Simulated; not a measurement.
## ThSO in the PbFCl-type structure

The computed numbers are results of PBE with spin–orbit coupling (two-component spinors) in a plane-wave PAW code at 420 eV, Γ-centred 6×6×4 mesh, 0.05 eV Gaussian smearing. The datasets are the program's generated set soft_2.

```
CELL_PARAMETERS angstrom
3.97692 0.00000 0.00000
0.00000 3.97692 0.00000
0.00000 0.00000 6.78186
ATOMIC_POSITIONS crystal
Th 0.50000 0.00000 0.19989
Th 0.00000 0.50000 0.80011
O 0.00000 0.00000 0.00000
O 0.50000 0.50000 0.00000
S 0.50000 0.00000 0.63794
S 0.00000 0.50000 0.36206
```

The start was a prototype's sites filled with these elements; the Crystallography Open Database holds the compound in this structure.

The cell is relaxed to zero pressure at this level.

The cell has space group P4/nmm (read at 0.01 Å). In it the stress is -0.03, -0.03, 0.05, 0.00, 0.00, 0.00 GPa, so the shape isn't fully relaxed, and the largest force component 0.003 eV/Å. Each change below starts from this cell, without further relaxation. Stress is in GPa, positive in compression, in the order xx, yy, zz, yz, xz, xy; energies are counted from the cell above.

Question: What happens when atom 1 (Th) is moved by 0.02 Å along x?

Answer: The energy changes by 1.3 meV per cell, and the force on it along the shift is -0.127 eV/Å (−F/u = 6.34 eV/Å²). Stress: -0.02, -0.02, 0.06, 0.00, -0.14, 0.00.
```tsv
atom	Fx (eV/Å)	Fy	Fz
Th1	-0.127	0.000	0.005
Th2	0.016	0.000	-0.004
O3	0.038	0.000	-0.002
O4	0.032	0.000	0.000
S5	0.006	0.000	0.001
S6	0.034	0.000	0.000
```
In a harmonic crystal the energy would rise by −½F·u = ½ × 6.34 × 0.02² eV = 1.3 meV, which matches.

Question: A single strain component, atoms carried along, gave the stress 0.97, 2.47, 1.19, 0.00, 0.00, 0.00. Which component, and about how large?

Answer: An engineering strain of -1 % in yy; the energy changes by 8.1 meV per cell.

Time and hardware: 3 timed runs behind this (inputs of 6 atoms) took 24 to 65 s of wall time each, on 8 threads (processor not recorded). The program was a development build.
